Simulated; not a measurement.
Relaxed sheet of MoS₂ (a trial structure of the 1H type), cell area A = 8.614 Å²:

```yaml
crystal:
  lattice:
    - [3.15381, 0.00000, 0.00000]
    - [-1.57691, 2.73128, 0.00000]
    - [0.00000, 0.00000, 32.00000]
  periodic: [true, true, false]
  atoms:
    - { symbol: Mo, position: [0.00000, 0.00000, 0.50000] }
    - { symbol: S, position: [0.33333, 0.66667, 0.54899] }
    - { symbol: S, position: [0.33333, 0.66667, 0.45101] }
```

Method: DFT PBE+D3(BJ), scalar-relativistic, plane waves, PAW. Plane waves to 420 eV, a k mesh through Γ of 12×12×1 on the computed 3-atom cell and Gaussian smearing (0.02 eV); no spin polarisation. The sheet is isolated along c (Coulomb cut-off).

Under biaxial strain, atoms relaxed, stress positive in compression; ΔE is the free energy at this smearing, of which the stress is the derivative:

| strain (%) | σxx (N/m) | σyy (N/m) | ΔE (meV/cell) | thickness (Å) |
| --- | --- | --- | --- | --- |
| -2 | 3.689 | 3.689 | 38.20 | 3.179 |
| +2 | -3.135 | -3.135 | 35.00 | 3.094 |

Task: Which in-plane elastic constants follow from the stresses?

Result: With εxx = εyy = ε the tension along x is (C11 + C12)ε. The central difference gives C11 + C12 = (3.689 − (-3.135))/0.04 = 170.6 N/m and C22 + C12 = 170.6 N/m. The layer modulus for a change of area, (C11 + C22 + 2C12)/4, is 85.3 N/m.

Task: Do the energies agree?

Result: The second difference [ΔE(−ε) + ΔE(+ε)]/(A·ε²) = (38.20 + 35.00) meV/(8.614 Å² × 0.0004) × 16.02 N/m per eV/Å² = 340.3 N/m should equal C11 + C22 + 2C12 = 341.2 N/m; they differ by 0.3 %, so the two routes agree. The stress in compression and in tension differ in size because of the third-order constants.

Task: The unstrained thickness between the outer atoms is 3.135 Å. How does it respond?

Result: d ln t/dε = (3.094 − 3.179)/(3.135 × 0.04) = -0.68: the sheet thins as it is stretched, as its bonds turn towards the plane.

Task: The gap on the k mesh is 1.809 eV at −2 %, 1.778 eV unstrained and 1.385 eV at +2 %. What is its slope?

Result: On the stretched side -196 meV a percent, on the compressed side -15 meV a percent. The slopes differ in sign or size, which suggests that different band extrema set the gap on the two sides.

The sheet resists compression more strongly than stretching, as both stress and energy show, because the repulsion between shortened bonds rises faster than the restoring force of lengthened ones. The thickness response of -0.68 is smaller in size than rigid Mo–S bonds would require, so the bonds change length as well as direction, and both contribute to the layer modulus of 85.3 N/m.

The lopsided gap response fits the known band edges of 1H MoS₂. Stretching weakens the Mo d–S p interaction that separates the band edges at K, while the thinner sheet brings the sulfur planes together and probably raises the valence state at Γ, of Mo d(z²) and S p(z) character, above that at K. Under compression, a conduction valley between Γ and K probably takes over and offsets most of the widening at K. Equal biaxial strain fixes only the sum of C11 and C12, so neither Young's modulus nor Poisson's ratio in the plane follows.

Wall time of the runs with 3 atoms in the input, where recorded: PBE+D3(BJ) cell relaxation, 6.8 s; PBE+D3(BJ) relaxation (5 runs), 10 to 14 s each. They ran on 2 threads of Intel Xeon 6975P-C (Granite Rapids). Launch command: `dft run input.yaml --threads 2 --pin off --max-ram 5120MiB --backend cpu --events-out ev --progress --plain --runs-dir out`. The times give a sense of scale, and aren't a controlled comparison. The hosts were shared, and the program was a development build.
